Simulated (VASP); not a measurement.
Wanted: the native input for a VASP 6.6.1 run.

```
Task                   : single point
Functional             : PBE
Dispersion             : D3
Potentials or basis    : VASP PAW PBE potentials, release 64 (C, O, H)
Cutoff                 : 400 eV
k mesh                 : 1 × 1 × 1
Occupations            : gaussian, width 0.01 eV
Spin                   : no spin polarisation
Further INCAR settings : ALGO = Normal; EDIFF = 1e-06; NBANDS = 21; ISYM = 0
```

The structure of C3OH4 lies in POSCAR:

```
H4C3O                                   
1.0
   14.3087968257      0.0000000000      0.0000000000
    0.0000000000     14.8087968257      0.0000000000
    0.0000000000      0.0000000000     15.3087968257
  C               O               H             
     3     1     4
Selective dynamics
Direct
     0.5388529785000031    0.4989748381999988    0.4291853742999976   F   F   F
     0.5140593585947880    0.4717701949586311    0.5094894370951126   T   T   T
     0.4526496645521434    0.5273967203114389    0.5644673736381223   T   T   T
     0.4272999744682059    0.5067773820151120    0.6382764394429420   T   T   T
     0.5843651759539898    0.4586770506293754    0.3873775788331228   T   T   T
     0.5138099508504608    0.5632667374197824    0.4028953864932365   T   T   T
     0.5380715575118437    0.4078430314688203    0.5373602754004418   T   T   T
     0.4294404845202887    0.5923452862195779    0.5337557461715690   T   T   T
```

These files were run (other wordings do the same):

INCAR

```
PREC = Accurate
ENCUT = 400
EDIFF = 1E-6
ISMEAR = 0
SIGMA = 0.01
LREAL = F
LASPH = T
NELM = 60
ALGO = Normal
ISIF = 2
LWAVE = F
LCHARG = F
GGA = PE
IVDW = 11
NBANDS = 21
ISYM = 0
```

KPOINTS

```
Automatic mesh
0
Gamma
  1 1 1
```

Potentials or basis: VASP PAW PBE potentials, release 64 (C, O, H).

Run with:

```sh
$ cat potpaw_PBE.64/C/POTCAR potpaw_PBE.64/O/POTCAR potpaw_PBE.64/H/POTCAR > POTCAR
$ mpirun -np 4 vasp_gam > vasp.out
```

It gave:

- Largest force: 0.033 eV/Å
- Gap between the frontier levels: 2.91 eV
- Dispersion energy per atom: -0.005 eV

Caveat: the standard files for N, O and F lose accuracy on very short bonds.

It took 53 s on 4 MPI ranks on Intel(R) Xeon(R) Platinum 8488C (Sapphire Rapids), on a shared host, peak memory 0.57 GiB a rank.
